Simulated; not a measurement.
BiB2As, ordered on the zincblende lattice (P-4m2) with 4 atoms a cell, relaxed with r2SCAN. The symmetry is P-4m2 (No. 115, tetragonal); conventional cell a = 3.614 Å, c = 5.173 Å, 16.90 Å³ an atom. As has 4 B at 2.13 Å; B has 2 As at 2.13 Å and 2 Bi at 2.32 Å; Bi has 4 B at 2.32 Å.

```
As B Bi
1.0
     3.61435    0.00000    0.00000
     0.00000    3.61435    0.00000
     0.00000    0.00000    5.17338
As B Bi
1 2 1
Direct
  0.00000 0.00000 0.00000
  0.00000 0.50000 0.78076
  0.50000 0.00000 0.21924
  0.50000 0.50000 0.50000
```

The questions ask for values computed with a PAW code on this geometry. Simulation only: non-magnetic, and no claim that this is the phase found in nature.

Given (8×8×6 mesh): The PBE gap is indirect, 0.35 eV (Γ to M), below the direct gap of 0.79 eV at Γ.

Question: Estimate the gap with r2SCAN on 8×8×6.

Answer: With r2SCAN the valence top lies at Γ and the conduction bottom at M, 0.49 eV higher; the smallest vertical gap, at Γ, is 0.86 eV. The gap differs by +0.14 eV from PBE's.

Question: What does HSE06 give for the gap (6×6×4 mesh)?

Answer: With HSE06 the valence top lies at Γ and the conduction bottom at M, 0.88 eV higher; the smallest vertical gap, at Γ, is 1.30 eV. The gap differs by +0.53 eV from PBE's.

Question: Estimate the gap with PBE0 on 6×6×4.

Answer: The PBE0 gap is indirect, 1.53 eV (Γ to M), below the direct gap of 1.95 eV at Γ. The gap differs by +1.18 eV from PBE's.

Question: Roughly how does the cost of the HSE06 run (6×6×4) compare with r2SCAN's (8×8×6)?

Answer: About 10 times as much (8 core-minutes against 50 core-seconds, on a shared machine).

Question: How do the levels compare, in gap and in cost?

Answer: r2SCAN covers 27 % of the step from PBE to HSE06, while HSE06 needs about 10 times r2SCAN's cost (on a coarser mesh). Among these functionals the gap stays indirect.

The meshes of the hybrids are coarse, so their gaps aren't converged to the digits shown.
